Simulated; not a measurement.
Level of theory: DFT PBE, scalar-relativistic, plane waves, PAW. All cells share a 420 eV cutoff and Γ-centred k meshes spaced at most about 0.3 Å⁻¹ (about 0.25 or finer for metals, 2π included). Spin is collinear.

These are static total energies at zero pressure.

Two forms of YF4 were relaxed alike.

1. (parallel moments up to 0.4 μB)

```
Y F
1.0
     3.83496    0.00000    0.00000
    -1.91748    3.32117    0.00000
     0.00000    0.00000    5.51930
Y F
1 4
Direct
  0.00000 0.00000 0.00000
  0.33333 0.66667 0.89260
  0.66667 0.33333 0.10740
  0.33333 0.66667 0.31895
  0.66667 0.33333 0.68105
```

2. (parallel moments up to 0.5 μB)

```
Y F
1.0
     3.12973   -4.69272    0.00000
     3.12973    4.69272    0.00000
     0.00000    0.00000    3.52500
Y F
1 4
Direct
  0.00000 0.00000 0.00000
  0.13995 0.86005 0.50000
  0.86005 0.13995 0.50000
  0.34828 0.34828 0.00000
  0.65172 0.65172 0.00000
```

Task: Which form is favoured at zero pressure, and by what margin per atom?

Result: Cell 2 is lower, by 151 meV/atom. Cell 1 has space group P-3m1 (No. 164), 14.1 Å³/atom and no gap on its mesh; cell 2 has space group Cmmm (No. 65), 20.7 Å³/atom and a gap of 0.45 eV. Counting F atoms around Y (those within 1.25 times the shortest such distance or 1.15 times the sum of covalent radii; a plus sign parts nearer from farther groups), cell 1 has Y 6+6 and cell 2 has Y 6. In cell 1, around Y lie 6 F at 2.29 Å and 6 F at 2.83 Å; around F on its first site lie 3 Y at 2.29 Å, 1 F at 2.35 Å and 6 F at 2.50–2.51 Å; around F on its second site lie 1 F at 2.35 Å, 3 F at 2.50 Å and 3 Y at 2.83 Å. In cell 2, Y has 6 F at 2.18–2.20 Å; F on a site of symmetry m2m has 2 Y at 2.20 Å; F on a site of symmetry 2mm is surrounded by 1 F at 1.90 Å and 1 Y at 2.18 Å. Both come from invented guesses. The lowest form computed isn't among them: it has space group Im-3m (No. 229), 14.6 Å³/atom and lies 176 meV/atom below the best shown.

Weakly bound directions are ill-defined at this level, which has no dispersion term (P-3m1, Cmmm), and this can change margins and order among such cells. Kohn–Sham gaps at this level usually fall short of measured ones. Another magnetic order may lie lower. Cells relaxed within their symmetry can be saddle points. Some structure types and database cells were kept out of the candidates from the start, so a known form may be missing.

The preference for the Cmmm form probably reflects how the fluorine sublattice accommodates its missing electron. Yttrium has no accessible valence electron beyond the trivalent state, so YF4 can't be an ordinary tetravalent fluoride and leaves one hole per formula unit in the F 2p states. In Cmmm, the F–F contact of 1.90 Å is much longer than the bond in molecular F2 but typical of F2⁻, which suggests Y³⁺(F⁻)₂(F₂⁻). The hole then sits in the σ* orbital of the pair, consistent with both the moments and the gap. In P-3m1 the shortest F–F contact is 2.35 Å, no such pair forms, and the holes remain in a partly filled, metallic F 2p band.

Cmmm is favoured despite its much larger volume, so compression should work towards P-3m1. The still lower Im-3m form is also dense, however, so openness itself isn't what stabilises YF4, and neither form shown is the ground state. Nor does the ranking show that YF4 would survive against loss of fluorine to YF3, the familiar fluoride.
